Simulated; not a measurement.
Method: DFT PBE, scalar-relativistic, plane waves, PAW. Settings: cutoff 420 eV, Γ-centred meshes spaced at most about 0.3 Å⁻¹, and about 0.25 Å⁻¹ or finer for metals (2π included), Gaussian smearing. No spin polarisation.

All energies are static (0 K, no zero-point motion).

Two forms of ZnPd4F3 were relaxed alike.

1.

```
CELL_PARAMETERS angstrom
4.46836 0.00000 0.00000
0.00000 4.46836 0.00000
0.00000 0.00000 5.69901
ATOMIC_POSITIONS crystal
Zn 0.00000 0.00000 0.50000
Pd 0.00000 0.50000 0.74467
Pd 0.50000 0.00000 0.74467
Pd 0.00000 0.50000 0.25533
Pd 0.50000 0.00000 0.25533
F 0.00000 0.00000 0.00000
F 0.50000 0.50000 0.75743
F 0.50000 0.50000 0.24257
```

2.

```
CELL_PARAMETERS angstrom
5.46590 0.00000 0.00000
-2.73295 4.73361 0.00000
0.00000 0.00000 4.47448
ATOMIC_POSITIONS crystal
Zn 0.00000 0.00000 0.00000
Pd 0.50000 0.00000 0.50000
Pd 0.00000 0.50000 0.50000
Pd 0.50000 0.50000 0.50000
Pd 0.00000 0.00000 0.50000
F 0.50000 0.00000 0.00000
F 0.00000 0.50000 0.00000
F 0.50000 0.50000 0.00000
```

Problem. Which form is favoured at zero pressure, and by what margin per atom?

Solution. Cell 1 is lower, by 11 meV/atom. Cell 1 has space group P4/mmm (No. 123), 14.2 Å³/atom and no gap on its mesh; cell 2 has space group P6/mmm (No. 191), 14.5 Å³/atom and no gap. Counting F atoms around Pd and Zn (those within 1.25 times the shortest such distance or 1.15 times the sum of covalent radii; a plus sign parts nearer from farther groups; the shortest distance is added where it is long for a bond; a slash parts the counts of unlike sites), cell 1 has Zn 2+8 from 2.8 Å, Pd 2+2 and cell 2 has Zn 6 from 2.7 Å, Pd 2/12 from 3.5 Å. In cell 1, around Zn lie 8 Pd at 2.63 Å and 2 F at 2.85 Å; around Pd lie 2 F at 2.24 Å, 2 Zn at 2.63 Å and 2 F at 2.67 Å; F on a site of symmetry 4/mmm has 8 Pd at 2.67 Å and 2 Zn at 2.85 Å; 1 more site not described. In cell 2, Zn has 2 Pd at 2.24 Å and 6 F at 2.73 Å; Pd on a site of symmetry mmm has 2 F at 2.24 Å and 6 Pd at 2.73 Å; around F lie 2 Pd at 2.24 Å, 2 Zn at 2.73 Å and 4 F at 2.73 Å; 1 more site not described. Both come from invented guesses. The lowest form computed isn't among them: it has space group Cmmm (No. 65), 15.0 Å³/atom and lies 63 meV/atom below the best shown.

For metals, differences of a few meV/atom aren't resolved. In P4/mmm, P6/mmm an odd number of electrons in the primitive cell allows no gap without spin; a larger cell or a magnetic state could open one. A magnetic state wasn't ruled out in cells without spin, among them P4/mmm, P6/mmm. Cells relaxed within their symmetry can be saddle points. Some candidate types were left out of the draw beforehand, so a known form may be missing.
